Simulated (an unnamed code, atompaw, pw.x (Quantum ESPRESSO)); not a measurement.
## pw.x on fcc Co: one setting changed

Potential: PAW, atompaw 4.2.0.5, PBEsol; core [Ar], reference 3d7 4s2 4p0; waves: 4s (bound): rc 2.80 bohr; 4s channel at 0.65 Ry: rc 2.80 bohr; 4p (bound, empty): rc 2.80 bohr; 4p channel at 1.95 Ry: rc 2.80 bohr; 3d (bound): rc 1.45 bohr; 3d channel at 0.1 Ry: rc 1.45 bohr; local part: bessel scheme, radius 2.32 bohr; core correction: smooth core density matched at 1.70 bohr; augmentation: besselshape compensation charge, radius 2.70 bohr; PAW radius 2.80 bohr; waves and projectors: custom rrkj gramschmidtortho.

The reference run (k-mesh 16³, cutoffs 110/900 Ry, Fermi–Dirac 0.01 Ry, mixing_beta 0.4, conv_thr 1e-9, no spin) gives 0.56 GPa at 9.942 Å³/atom, where all-electron LAPW gives -0.40 GPa. This run, with its own iteration cap, changes smearing to box, a wrong or extreme entry chosen on purpose.

```
&control
  calculation='scf', prefix='x', pseudo_dir='./', outdir='./tmp', tstress=.true., disk_io='none'
/
&system
  ibrav=0, nat=1, ntyp=1, ecutwfc=110, ecutrho=900, nbnd=12,
  occupations='smearing', smearing='box', degauss=0.01
/
&electrons
  conv_thr=1e-09, mixing_beta=0.4, electron_maxstep=70
/
ATOMIC_SPECIES
Co 1.0 Co.UPF
CELL_PARAMETERS angstrom
  0.00000000 1.70666358 1.70666358
  1.70666358 0.00000000 1.70666358
  1.70666358 1.70666358 0.00000000
ATOMIC_POSITIONS crystal
Co 0.0000 0.0000 0.0000
K_POINTS automatic
16 16 16 0 0 0
```

```bash
pw.x < Co.scf.in > Co.scf.out
```

Task: How does the run end?

Result: It stops with "set_occupations: smearing box unknown".

```
Error in routine  set_occupations (1):
      smearing box unknown
```

The run took about 0.5 s on one core of a shared host (Intel(R) Xeon(R) Platinum 8259CL CPU @ 2.50GHz, 96 threads, 755 GiB, load 45).

Quantum ESPRESSO was version 7.5.
